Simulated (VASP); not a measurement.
# HfO2 (Fm-3m) in VASP: band structure with PBE+D3(BJ)

Aim: the band structure of HfO2 with PBE+D3(BJ).

Program: VASP 6.6.1. These are calculated values, not measurements. Logs are shortened: lines on timing, memory, paths and dates and some standing lists are left out, and cuts for length are marked.

## 1. Starting point

Symmetry: Fm-3m, No. 225, cubic system. Conventional cell: a = 5.046 Å, b = 5.046 Å, c = 5.046 Å, α = 90.00°, β = 90.00°, γ = 90.00°. Hf (site symmetry m-3m) is surrounded by 8 O at 2.19 Å. O (site symmetry -43m) has 4 Hf at 2.19 Å as nearest neighbours.

The cell was built by a generator and needn't be a form met in nature.

## 2. Band structure, PBE+D3(BJ)

File POSCAR:

```
HfO2                                    
1.0
   -0.0000000000      2.5232015702      2.5232015702
    2.5232015702      0.0000000000      2.5232015702
    2.5232015702      2.5232015702      0.0000000000
  Hf              O             
     1     2
Direct
     0.0000000000000000    0.0000000000000000    0.0000000000000000
     0.2500000000000000    0.2500000000000000    0.2500000000000000
     0.7500000000000000    0.7500000000000000    0.7500000000000000
```

File INCAR.step1:

```
SYSTEM = HfO2
PREC = Accurate
ENCUT = 520
EDIFF = 1E-6
ISMEAR = 0
SIGMA = 0.02
LREAL = .FALSE.
LASPH = .TRUE.
NELM = 60
ALGO = Normal
ISIF = 2
LWAVE = .FALSE.
LCHARG = .TRUE.
LMAXMIX = 4
GGA = PE
IVDW = 12
```

File KPOINTS.step1:

```
Automatic mesh
0
G
  10 10 10
  0 0 0
```

File INCAR.step2:

```
SYSTEM = HfO2
PREC = Accurate
ENCUT = 520
EDIFF = 1E-6
ISMEAR = 0
SIGMA = 0.05
LREAL = .FALSE.
LASPH = .TRUE.
NELM = 60
ALGO = Normal
ISIF = 2
LWAVE = .FALSE.
LCHARG = .FALSE.
LMAXMIX = 4
GGA = PE
IVDW = 12
ICHARG = 11
```

File KPOINTS.step2:

```
path GXWKGLUWLK,UX
10
line-mode
reciprocal
 0.0000000000  0.0000000000  0.0000000000  G
 0.5000000000  0.0000000000  0.5000000000  X

 0.5000000000  0.0000000000  0.5000000000  X
 0.5000000000  0.2500000000  0.7500000000  W

 0.5000000000  0.2500000000  0.7500000000  W
 0.3750000000  0.3750000000  0.7500000000  K

 0.3750000000  0.3750000000  0.7500000000  K
 0.0000000000  0.0000000000  0.0000000000  G

 0.0000000000  0.0000000000  0.0000000000  G
 0.5000000000  0.5000000000  0.5000000000  L

 0.5000000000  0.5000000000  0.5000000000  L
 0.6250000000  0.2500000000  0.6250000000  U

 0.6250000000  0.2500000000  0.6250000000  U
 0.5000000000  0.2500000000  0.7500000000  W

 0.5000000000  0.2500000000  0.7500000000  W
 0.5000000000  0.5000000000  0.5000000000  L

 0.5000000000  0.5000000000  0.5000000000  L
 0.3750000000  0.3750000000  0.7500000000  K

 0.6250000000  0.2500000000  0.6250000000  U
 0.5000000000  0.0000000000  0.5000000000  X
```

Potentials or basis: VASP PAW PBE potentials, release 64 (Hf_pv, O).

The run is started by

```bash
$ cat potpaw_PBE.64/Hf_pv/POTCAR potpaw_PBE.64/O/POTCAR > POTCAR
$ cp INCAR.step1 INCAR
$ cp KPOINTS.step1 KPOINTS
$ mpirun -np 1 vasp_std > vasp.out
$ cp INCAR.step2 INCAR
$ cp KPOINTS.step2 KPOINTS
$ mpirun -np 1 vasp_std > vasp.out
```

OUTCAR:

```text
SYSTEM = HfO2
   PREC = Accurate
   ENCUT = 520
   EDIFF = 1E-6
   ISMEAR = 0
   LREAL = .FALSE.
   LASPH = .TRUE.
   NELM = 60
   ISIF = 2
   GGA = PE
   IVDW = 12
   ICHARG = 11
 IVDW          = 12

 ion  position               nearest neighbor table
   1  0.000  0.000  0.000-   2 2.19   3 2.19   3 2.19   3 2.19   3 2.19   2 2.19   2 2.19   2 2.19

   2  0.250  0.250  0.250-   1 2.19   1 2.19   1 2.19   1 2.19
   3  0.750  0.750  0.750-   1 2.19   1 2.19   1 2.19   1 2.19

  LATTYP: Found a face centered cubic cell.
 ALAT       =     5.0464031404

  Lattice vectors:

 A1 = (   0.0000000000,   2.5232015702,   2.5232015702)
 A2 = (   2.5232015702,   0.0000000000,   2.5232015702)
 A3 = (   2.5232015702,   2.5232015702,   0.0000000000)

Analysis of symmetry for initial positions (statically):
=====================================================================
 Subroutine PRICEL returns:
 Original cell was already a primitive cell.

 Routine SETGRP: Setting up the symmetry group for a
 face centered cubic supercell.

 Subroutine GETGRP returns: Found 48 space group operations
 (whereof 48 operations were pure point group operations)
 out of a pool of 48 trial point group operations.

The static configuration has the point symmetry O_h .

Analysis of symmetry for dynamics (positions and initial velocities):
=====================================================================
 Subroutine PRICEL returns:
 Original cell was already a primitive cell.

 Routine SETGRP: Setting up the symmetry group for a
 face centered cubic supercell.

 Subroutine GETGRP returns: Found 48 space group operations
 (whereof 48 operations were pure point group operations)
 out of a pool of 48 trial point group operations.

The dynamic configuration has the point symmetry O_h .

 Subroutine INISYM returns: Found 48 space group operations
 (whereof 48 operations are pure point group operations),
 and found     1 'primitive' translations

----------------------------------------------------------------------------------------

                                     Primitive cell

  volume of cell :      32.1282

  direct lattice vectors                    reciprocal lattice vectors
     0.000000000  2.523201570  2.523201570    -0.198160942  0.198160942  0.198160942
     2.523201570  0.000000000  2.523201570     0.198160942 -0.198160942  0.198160942
     2.523201570  2.523201570  0.000000000     0.198160942  0.198160942 -0.198160942

  length of vectors
     3.568345881  3.568345881  3.568345881     0.343224820  0.343224820  0.343224820

  position of ions in fractional coordinates (direct lattice)
     0.000000000  0.000000000  0.000000000
     0.250000000  0.250000000  0.250000000
     0.750000000  0.750000000  0.750000000

  ion indices of the primitive-cell ions
   primitive index   ion index
                 1           1
                 2           2
                 3           3

----------------------------------------------------------------------------------------

 KPOINTS: path GXWKGLUWLK,UX

Interpolating k-points between supplied coordinates.

 Line segments in fractional coordinates (reciprocal lattice):
    0.000000  0.000000  0.000000  ...  0.500000  0.000000  0.500000
    0.500000  0.000000  0.500000  ...  0.500000  0.250000  0.750000
    0.500000  0.250000  0.750000  ...  0.375000  0.375000  0.750000
    0.375000  0.375000  0.750000  ...  0.000000  0.000000  0.000000
    0.000000  0.000000  0.000000  ...  0.500000  0.500000  0.500000
    0.500000  0.500000  0.500000  ...  0.625000  0.250000  0.625000
    0.625000  0.250000  0.625000  ...  0.500000  0.250000  0.750000
    0.500000  0.250000  0.750000  ...  0.500000  0.500000  0.500000
    0.500000  0.500000  0.500000  ...  0.375000  0.375000  0.750000
    0.625000  0.250000  0.625000  ...  0.500000  0.000000  0.500000

 Generated    10 points on each line segment, for a total of    100 k-points:

 Following reciprocal coordinates:
            Coordinates               Weight
  0.000000  0.000000  0.000000      0.010000
  0.055556  0.000000  0.055556      0.010000
  0.111111  0.000000  0.111111      0.010000
  0.166667  0.000000  0.166667      0.010000
  0.222222  0.000000  0.222222      0.010000
  0.277778  0.000000  0.277778      0.010000
[... 16 lines left out ...]
  0.472222  0.277778  0.750000      0.010000
  0.458333  0.291667  0.750000      0.010000
 [... further k-points ...]
   k-points           NKPTS =    100   k-points in BZ     NKDIM =    100   number of bands    NBANDS=     15
   number of dos      NEDOS =    301   number of ions     NIONS =      3
   total plane-waves  NPLWV =  21952
   dimension x,y,z NGX =    28 NGY =   28 NGZ =   28
   dimension x,y,z NGXF=    56 NGYF=   56 NGZF=   56
   ions per type =               1   2
   NGX,Y,Z   is equivalent  to a cutoff of  13.04, 13.04, 13.04 a.u.
   NGXF,Y,Z  is equivalent  to a cutoff of  26.09, 26.09, 26.09 a.u.
 SYSTEM =  HfO2
   PREC   = accura    normal or accurate (medium, high low for compatibility)
   ISTART =      0    job   : 0-new  1-cont  2-samecut
   ICHARG =     11    charge: 1-file 2-atom 10-const
   ISPIN  =      1    spin polarized calculation?
   LNONCOLLINEAR =      F non collinear calculations
   LSORBIT =      F    spin-orbit coupling
   LASPH  =      T    aspherical Exc in radial PAW
   ENCUT  =  520.0 eV  38.22 Ry    6.18 a.u.   6.63  6.63  6.63*2*pi/ulx,y,z
   NELM   =     60;   NELMIN=  2; NELMDL=  0     # of ELM steps
   EDIFF  = 0.1E-05   stopping-criterion for ELM
   LREAL  =      F    real-space projection
   EDIFFG = 0.1E-04   stopping-criterion for IOM
   NSW    =      0    number of steps for IOM
   IBRION =     -1    ionic relax: 0-MD 1-quasi-New 2-CG
   NFREE  =      0    steps in history (QN), initial steepest desc. (CG)
   ISIF   =      2    stress and relaxation
   ISYM   =      2    0-nonsym 1-usesym 2-fastsym
   POTIM  = 0.5000    time-step for ionic-motion
   TEBEG  =    0.0;   TEEND  =   0.0 temperature during run
   PSTRESS=    0.0 pullay stress
   NELECT =      22.0000    total number of electrons
   NUPDOWN=      -1.0000    fix difference up-down
   EMIN   =  10.00;   EMAX   =-10.00  energy-range for DOS
   EFERMI =   0.00;   METHOD = LEGACY
   ISMEAR =     0;   SIGMA  =   0.05  broadening in eV -4-tet -1-fermi 0-gaus
   EFERMI_NEDOS =   21; number of points for ismear=-14 and -15
   IALGO  =     38    algorithm
   IMIX   =      4    mixing-type and parameters
     AMIX     =   0.40;   BMIX     =  1.00
     AMIX_MAG =   1.60;   BMIX_MAG =  1.00
  volume/ion in A,a.u.               =      10.71        72.27
  Fermi-wavevector in a.u.,A,eV,Ry     =   1.442958  2.726796 28.329080  2.082129
  Thomas-Fermi vector in A             =   2.561420
   LORBIT       =      0    0 simple, 1 ext, 2 COOP (PROOUT), +10 PAW based schemes
   GGA     = PE    functional components
   LHFCALC =     F    Hartree Fock is set to
   AEXX    =    0.0000 exact exchange contribution
   IVDW    =    12    specifies the selected vdW correction
   LEPSILON=     F    determine dielectric tensor
   LRPA    =     F    only Hartree local field effects (RPA)
 non-spin polarized calculation
 Gauss-broadening in eV      SIGMA  =   0.05
  energy-cutoff  :      520.00
  volume of cell :       32.13
 maximum number of plane-waves:       893
 NGX is ok and might be reduce to    28

 number of electron      21.9999993 magnetization

 Free energy of the ion-electron system (eV)
  ---------------------------------------------------
  ext. energy  EPLUGINS =         0.00000000
  ---------------------------------------------------
  free energy    TOTEN  =       -29.63064118 eV

  energy without entropy =      -29.63064118  energy(sigma->0) =      -29.63064118

 E-fermi :   4.6646     XC(G=0): -11.9136

 val. band max:        4.3997198191   @ k =   0.5000   0.0000   0.5000
 cond. band min:       8.2392985236   @ k =   0.5000   0.0000   0.5000
 fundamental gap:      3.8395787045
 Fermi energy:         4.6645514179

 k-point     1 :       0.0000    0.0000    0.0000
  band No.  band energies     occupation
      1     -25.2226      2.00000
      2     -25.2226      2.00000
      3     -25.2226      2.00000
      4     -14.4207      2.00000
      5     -11.3169      2.00000
      6      -1.0292      2.00000
      7      -1.0292      2.00000
      8      -1.0292      2.00000
      9       3.7861      2.00000
     10       3.7861      2.00000
     11       3.7861      2.00000
     12       8.3145      0.00000
     13       8.3146      0.00000
     14      10.3491      0.00000
     15      15.0000      0.00000

 k-point     2 :       0.0556    0.0000    0.0556
  band No.  band energies     occupation
      1     -25.2390      2.00000
      2     -25.2266      2.00000
      3     -25.2266      2.00000
      4     -14.3610      2.00000
      5     -11.3669      2.00000
      6      -0.9946      2.00000
      7      -0.9946      2.00000
      8      -0.8959      2.00000
      9       3.4748      2.00000
     10       3.7941      2.00000
     11       3.7941      2.00000
     12       8.3552      0.00000
     13       8.4428      0.00000
     14      10.5333      0.00000
     15      14.8457      0.00000
[... 365 lines left out ...]
      3     -25.3532      2.00000
      4     -12.4515      2.00000
      5     -12.3633      2.00000
      6      -1.1041      2.00000
      7      -0.5392      2.00000
      8       1.6373      2.00000
      9       1.9540      2.00000
     10       3.0071      2.00000
     11       4.1655      2.00000
     12       9.2040      0.00000
     13       9.6749      0.00000
     14      11.5180      0.00000
     15      11.7393      0.00000

 k-point    24 :       0.4583    0.2917    0.7500
  band No.  band energies     occupation
      1     -25.5775      2.00000
      2     -25.4953      2.00000
      3     -25.3499      2.00000
      4     -12.4772      2.00000
      5     -12.3432      2.00000
      6      -1.1981      2.00000
      7      -0.3952      2.00000
      8       1.5423      2.00000
      9       2.0048      2.00000
     10       3.0222      2.00000
     11       4.1438      2.00000
     12       9.1239      0.00000
     13       9.7216      0.00000
     14      11.4913      0.00000
     15      11.8136      0.00000

 [... further k-points ...]

------------------------ aborting loop because EDIFF is reached ----------------------------------------

 Edisp (eV)   -0.72930

 E8    (eV) :    -0.3186

  FORCE on cell =-STRESS in cart. coord.  units (eV):
  Direction    XX          YY          ZZ          XY          YZ          ZX
  --------------------------------------------------------------------------------------
  -------------------------------------------------------------------------------------
  Total       2.05101     2.05101     2.05101     0.00000     0.00000    -0.00000
  in kB     102.28032   102.28032   102.28032     0.00000     0.00000    -0.00000
  external pressure =      102.28 kB  Pullay stress =        0.00 kB

 VOLUME and BASIS-vectors are now :
 -----------------------------------------------------------------------------
  energy-cutoff  :      520.00
  volume of cell :       32.13
      direct lattice vectors                 reciprocal lattice vectors
     0.000000000  2.523201570  2.523201570    -0.198160942  0.198160942  0.198160942
     2.523201570  0.000000000  2.523201570     0.198160942 -0.198160942  0.198160942
     2.523201570  2.523201570  0.000000000     0.198160942  0.198160942 -0.198160942

 POSITION                                       TOTAL-FORCE (eV/Angst)
 -----------------------------------------------------------------------------------
      0.00000      0.00000      0.00000        -0.000000      0.000000     -0.000000
      1.26160      1.26160      1.26160        -0.000000      0.000000      0.000000
      3.78480      3.78480      3.78480         0.000000     -0.000000     -0.000000
 -----------------------------------------------------------------------------------
    total drift:                                0.000000     -0.000000      0.000000

  FREE ENERGIE OF THE ION-ELECTRON SYSTEM (eV)
  ---------------------------------------------------
  free  energy   TOTEN  =       -30.3599441496 eV

  energy  without entropy=      -30.3599441496  energy(sigma->0) =      -30.35994415
```

Wall time 34 s (1 thread of Intel Xeon Platinum 8488C (Sapphire Rapids), shared host); peak memory 0.19 GiB.

Results:

| Quantity | Value |
| --- | --- |
| Band gap on the k mesh | 3.84 eV, direct |
| Band gap along the path | 3.84 eV, direct |
| Dispersion energy per atom | -0.243 eV |

Levels at the corners of the path, in eV from the valence-band top:
```
point  band 7  band 8  band 9  band 10  band 11  band 12  band 13  band 14  band 15
    Γ   -5.43   -5.43   -0.61    -0.61    -0.61     3.91     3.91     5.95    10.60
    X   -3.49   -3.49   -1.55    -1.55     0.00     3.84     5.58     6.76     8.29
    X   -3.49   -3.49   -1.55    -1.55     0.00     3.84     5.58     6.76     8.29
    W   -5.12   -2.59   -2.59    -1.41    -0.21     4.88     5.23     7.21     7.21
    W   -5.12   -2.59   -2.59    -1.41    -0.21     4.88     5.23     7.21     7.21
    K   -4.07   -3.38   -2.28    -1.32    -0.34     4.38     5.51     7.05     7.67
    K   -4.07   -3.38   -2.28    -1.32    -0.34     4.38     5.51     7.05     7.67
    Γ   -5.43   -5.43   -0.61    -0.61    -0.61     3.91     3.91     5.95    10.60
    Γ   -5.43   -5.43   -0.61    -0.61    -0.61     3.91     3.91     5.95    10.60
    L   -4.38   -3.06   -2.76    -1.85    -1.85     4.66     4.66     7.12     9.11
    L   -4.38   -3.06   -2.76    -1.85    -1.85     4.66     4.66     7.12     9.11
    U   -4.07   -3.38   -2.28    -1.32    -0.34     4.38     5.51     7.05     7.67
    U   -4.07   -3.38   -2.28    -1.32    -0.34     4.38     5.51     7.05     7.67
    W   -5.12   -2.59   -2.59    -1.41    -0.21     4.88     5.23     7.21     7.21
    W   -5.12   -2.59   -2.59    -1.41    -0.21     4.88     5.23     7.21     7.21
    L   -4.38   -3.06   -2.76    -1.85    -1.85     4.66     4.66     7.12     9.11
    L   -4.38   -3.06   -2.76    -1.85    -1.85     4.66     4.66     7.12     9.11
    K   -4.07   -3.38   -2.28    -1.32    -0.34     4.38     5.51     7.05     7.67
    U   -4.07   -3.38   -2.28    -1.32    -0.34     4.38     5.51     7.05     7.67
    X   -3.49   -3.49   -1.55    -1.55     0.00     3.84     5.58     6.76     8.29
```

Caveat: the log is that of the step along the path at fixed density, whose energy, stress, charges and moments have no meaning; spin-orbit coupling is left out, which moves the levels of the heavy elements.
